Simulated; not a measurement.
Level of theory: DFT PBE, scalar-relativistic, plane waves, PAW, and for the lanthanide a 4f-in-core norm-conserving potential. All cells share a 690 eV cutoff and Γ-centred k meshes spaced at most about 0.3 Å⁻¹ (about 0.25 or finer for metals, 2π included). No spin polarisation.

These are static total energies at zero pressure.

Compare these two cells of CaTb₂F₂, each relaxed at this level.

1.

```cif
data_structure
_symmetry_space_group_name_H-M 'P-6m2'
_symmetry_Int_Tables_number 187
_cell_length_a 3.9103
_cell_length_b 3.9103
_cell_length_c 9.5521
_cell_angle_alpha 90.000
_cell_angle_beta 90.000
_cell_angle_gamma 120.000
_cell_volume 126.49
loop_
_atom_site_label
_atom_site_type_symbol
_atom_site_symmetry_multiplicity
_atom_site_Wyckoff_symbol
_atom_site_fract_x
_atom_site_fract_y
_atom_site_fract_z
_atom_site_occupancy
Ca1 Ca 1 b 0.00000 0.00000 0.50000 1
Tb1 Tb 2 i 0.66667 0.33333 0.81967 1
F1 F 2 g 0.00000 0.00000 0.19191 1
```

2.

```cif
data_structure
_symmetry_space_group_name_H-M 'I4_1/amd:1'
_symmetry_Int_Tables_number 141
_cell_length_a 7.3645
_cell_length_b 7.3645
_cell_length_c 9.6062
_cell_angle_alpha 90.000
_cell_angle_beta 90.000
_cell_angle_gamma 90.000
_cell_volume 521.00
loop_
_atom_site_label
_atom_site_type_symbol
_atom_site_symmetry_multiplicity
_atom_site_Wyckoff_symbol
_atom_site_fract_x
_atom_site_fract_y
_atom_site_fract_z
_atom_site_occupancy
Ca1 Ca 4 a 0.00000 0.00000 0.00000 1
Tb1 Tb 8 d 0.00000 0.25000 0.62500 1
F1 F 8 e 0.00000 0.00000 0.23396 1
```

Task: Which form is favoured at zero pressure, and by what margin per atom?

Result: Cell 2 is lower, by 32 meV/atom. Cell 1 has space group P-6m2 (No. 187), 25.3 Å³/atom and no gap on its mesh; cell 2 has space group I4_1/amd (No. 141), 26.0 Å³/atom and no gap. Counting F atoms around Ca and Tb (those within 1.25 times the shortest such distance or 1.15 times the sum of covalent radii, 1.27 where that leaves under three; the shortest distance is added where it exceeds 1.18 times the sum of covalent radii), cell 1 has Ca 2 from 2.9 Å, Tb 3 and cell 2 has Ca 2, Tb 2. In cell 1, around Ca lie 2 F at 2.94 Å and 6 Tb at 3.80 Å; Tb has 3 F at 2.26 Å, 1 Tb at 3.45 Å and 3 Ca at 3.80 Å; around F lie 3 Tb at 2.26 Å and 1 Ca at 2.94 Å. In cell 2, Ca is surrounded by 2 F at 2.25 Å, 4 F at 3.69 Å and 4 Tb at 4.05 Å; Tb is surrounded by 2 F at 2.29 Å, 6 Tb at 3.54–3.68 Å and 2 Ca at 4.05 Å; around F lie 1 Ca at 2.25 Å and 2 Tb at 2.29 Å. Both come from invented guesses.

Cells relaxed within their symmetry can be saddle points.

The lanthanide is trivalent by construction, without f bands, f moments or other valences.
